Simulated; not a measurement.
# YIr2, settings compared

Input:

```yaml
crystal:
  lattice:
    - [0.0, 3.856631, 3.856631]
    - [3.856631, 0.0, 3.856631]
    - [3.856631, 3.856631, 0.0]
  atoms:
    - { symbol: "Y", position: [0.0, 0.0, 0.0] }
    - { symbol: "Y", position: [0.25, 0.25, 0.25] }
    - { symbol: Ir, position: [0.625, 0.625, 0.625] }
    - { symbol: Ir, position: [0.125, 0.625, 0.625] }
    - { symbol: Ir, position: [0.625, 0.625, 0.125] }
    - { symbol: Ir, position: [0.625, 0.125, 0.625] }
  symmetry: { tolerance: 0.0003 }
kpoints:
  mp_grid: { grid: [4, 4, 4], shift: [0, 0, 0] }
magnetization:
  spin_polarized: false
scf:
  occupations: { method: fermi_dirac }
hamiltonian:
  pseudopotentials: { kind: paw }
  xc: pbe
basis:
  ecutwfc: 420
output:
  forces: true
  stress: true
  eigenvalues: true
relax:
  max_steps: 40
  cell: {}
```

Run with:

```bash
dft run input.yaml --threads 1 --pin off --max-ram 2560MiB --backend cpu --events-out ev --progress --plain --runs-dir out
```

Origin of the cell: a known structure type with other elements, at an estimated volume, so it need not be a known compound.

The smearing width isn't typed, so it takes its default of 0.1 eV.

Output of this run (shortened):

```
Pseudopotentials: kind: paw
Pseudopotential: Y, paw, valence charge 11, recommended cutoff 420 eV (normal), Y.paw
Pseudopotential: Ir, paw, valence charge 17, recommended cutoff 420 eV (normal), Ir.paw
Functional definition: PBE
  exchange = pbe_x(kappa = kappa, mu = beta*pi^2/3)
  correlation = pbe_c(beta = beta)
Crystal: 6 atoms, lattice volume = 114.724 Å³
Basis set: ecut = 420 eV, 2229 PW (Γ), exchange–correlation on 80×80×80 points (8 copies of the dense FFT grid, shifted against one another)
Bands: 54, of which v1, the nominal top of the filled ones, is band 45 counted from 1 (44 counted from 0)
Symmetry: 48 space group operations
Space group: Fd-3m (ITA 227), of the structure as read, at distance tolerance 1.5e-3 Å
k-points: 8 of 64
[… 4 lines left out …]
Initial density: superposition of atomic densities (neutral atoms: chi_scale 0, normalization atom), corrected by the library's trained network
Functional: x = pbe(κ = 0.804, μ = 0.219515), c = pbe(β = 0.066725)
SCF iter   1: F=—  HF=-55443.271092 eV  Δρ=3.89e-3  dr2=2.46e-2
SCF iter   2: F=—  HF=-55443.271962 eV  Δρ=2.02e-3  dr2=6.31e-3
SCF iter   3: F=—  HF=-55443.271921 eV  Δρ=3.02e-4  dr2=7.30e-5
SCF iter   4: F=—  HF=-55443.271927 eV  Δρ=1.08e-4  dr2=1.78e-5
SCF iter   5: F=—  HF=-55443.271925 eV  Δρ=2.14e-5  dr2=5.61e-7
SCF iter   6: F=-55443.271925 eV  HF=-55443.271925 eV  Δρ=4.89e-6  dr2=4.47e-8
relax step   1: F+E_penalty+E_count = -55443.271925 eV  Δ(F+E_penalty+E_count) = +0.000e0 eV  max|allowed force component| = 1.002e-17 eV/Å  Δτ_max = 0.0000 Å  P = -8.960 GPa  Ω = 114.724 Å³ […]
relax step   2: F+E_penalty+E_count = -55442.734239 eV  Δ(F+E_penalty+E_count) = +5.377e-1 eV  max|allowed force component| = 4.549e-17 eV/Å  Δτ_max = 0.0000 Å  P = +24.423 GPa  Ω = 98.750 Å³ […]
relax step   3: F+E_penalty+E_count = -55443.436609 eV  Δ(F+E_penalty+E_count) = -1.647e-1 eV  max|allowed force component| = 2.612e-17 eV/Å  Δτ_max = 0.0000 Å  P = -1.711 GPa  Ω = 109.952 Å³ […]
relax step   4: F+E_penalty+E_count = -55443.442089 eV  Δ(F+E_penalty+E_count) = -5.480e-3 eV  max|allowed force component| = 2.024e-17 eV/Å  Δτ_max = 0.0000 Å  P = -0.037 GPa  Ω = 109.001 Å³ […]
relax step   5: F+E_penalty+E_count = -55443.440149 eV  Δ(F+E_penalty+E_count) = +1.940e-3 eV  max|allowed force component| = 2.082e-17 eV/Å  Δτ_max = 0.0000 Å  P = -0.014 GPa  Ω = 109.001 Å³  stress off target by 1.37e-2 GPa […]
SCF 5 converged in 6 iterations: F = -55443.440149 eV  dr2 = 3.49e-13
basis re-selected at this cell: Δ(F+E_penalty+E_count) = +1.940e-3 eV, ΔP = +0.023 GPa vs the last step (what re-selecting the basis moved, of the pressure what is left beyond the Pulay corre […]
SCF converged after 6 iterations
Free energy (F): -55443.440149 eV
Harris-Foulkes:  -55443.440149 eV  (|F-HF|=1.46e-11)
Internal energy: -55443.300760 eV  (E = F + TS)
E sigma→0 (E₀):  -55443.370454 eV
Entropy (-TS):   -0.139389 eV (-23.232 meV/atom)
Fermi energy:    18.837427 eV
--- Per-component energies (eV) ---
  E_band       = -780.157038
  E_kinetic    = 3103.211711
  E_local      = -7192.771668  (includes V_loc(G=0)·N_el)
  E_nonlocal   = 392.299338
  E_hartree    = 2776.743464
  E_xc         = -1420.760880
  E_vxc        = -1601.385696  (∫ρ·V_xc dr)
  E_paw        = -42544.764996  (= ΣΔE_a)
  E_vpaw       = -1034.997931  (= ΣTr[D̂ρ^β])
  E_aug_tail   = 0.000263  (compensation charges beyond the density's cutoff)
  E_ewald      = -10557.257992
  E_smearing   = -0.139389  (= −TS)
  Σ components = -55443.440149   (vs F -55443.440149, Δ=0.00e0)
--- Forces (eV/Å), atoms counted from 1 ---
  atom   1  Y      0.000000    -0.000000     0.000000
  atom   2  Y     -0.000000    -0.000000    -0.000000
  atom   3  Ir     0.000000    -0.000000     0.000000
  atom   4  Ir     0.000000     0.000000     0.000000
  atom   5  Ir     0.000000     0.000000    -0.000000
  atom   6  Ir     0.000000     0.000000     0.000000
  max |Σ_I F_I| component: 6.94e-18 eV/Å
--- Stress (GPa, compression-positive) ---
       -0.013746       0.000000       0.000000
        0.000000      -0.013746       0.000000
        0.000000       0.000000      -0.013746
  P = ⅓ Tr σ = -0.0137 GPa (-0.137 kbar)
--- Relaxed structure (4 steps of the walk, 3 accepted, 1 SCFs on fresh bases) ---
  F+E_penalty+E_count = -55443.440149 eV   max|allowed force component| = 2.082e-17 eV/Å   (the final SCF, on the basis selected at the relaxed cell)
  cell:  # Å, volume = 109.0010 Å³
    - [0.0, 3.791405, 3.791405]
    - [3.791405, 0.0, 3.791405]
    - [3.791405, 3.791405, 0.0]
  atoms:
    - { symbol: Y, position: [0.0, 0.0, 0.0] }
    - { symbol: Y, position: [0.25, 0.25, 0.25] }
    - { symbol: Ir, position: [0.625, 0.625, 0.625] }
    - { symbol: Ir, position: [0.125, 0.625, 0.625] }
    - { symbol: Ir, position: [0.625, 0.625, 0.125] }
    - { symbol: Ir, position: [0.625, 0.125, 0.625] }
```

The same input was run again with these changes:

1. `scf.mixing.preconditioner` default → local_kerker
2. `scf.occupations.width` default → 0.2; `scf.occupations.method` fermi_dirac → cold; `scf.n_extra_bands` default → 4
3. `basis.xc_grid` default → 2
4. `accuracy` default → many; `scf.max_iter` default → 75

```json
{"run": "base", "end": "converged", "SCF iterations": "33", "volume (Å³/atom)": "18.17", "max force component (eV/Å)": "0.000", "moment (μB)": "–", "ΔE(σ→0) (meV/atom)": "0"}
{"run": "1", "end": "converged", "SCF iterations": "30", "volume (Å³/atom)": "18.17", "max force component (eV/Å)": "0.000", "moment (μB)": "–", "ΔE(σ→0) (meV/atom)": "0.00"}
{"run": "2", "end": "converged", "SCF iterations": "32", "volume (Å³/atom)": "18.16", "max force component (eV/Å)": "0.000", "moment (μB)": "–", "ΔE(σ→0) (meV/atom)": "0.86"}
{"run": "3", "end": "converged", "SCF iterations": "33", "volume (Å³/atom)": "18.17", "max force component (eV/Å)": "0.000", "moment (μB)": "–", "ΔE(σ→0) (meV/atom)": "0.00"}
{"run": "4", "end": "input refused", "SCF iterations": "0", "volume (Å³/atom)": "–", "max force component (eV/Å)": "–", "moment (μB)": "–", "ΔE(σ→0) (meV/atom)": "–"}
```

Energies are compared only where functional, datasets, charge and starting cell are the same.

Caveats of the base run: no moments, though an odd count or open d shells may carry them; no spin-orbit coupling, though heavy elements are present; the k mesh is coarse if the cell is a metal; the relaxation held the start's symmetry, so the end may be a saddle point.

Run 2: wide smearing.

The base run took 18 s on 1 thread of Arm Neoverse V1, on a shared host, peak memory 0.4 GiB, from the program's own first density.
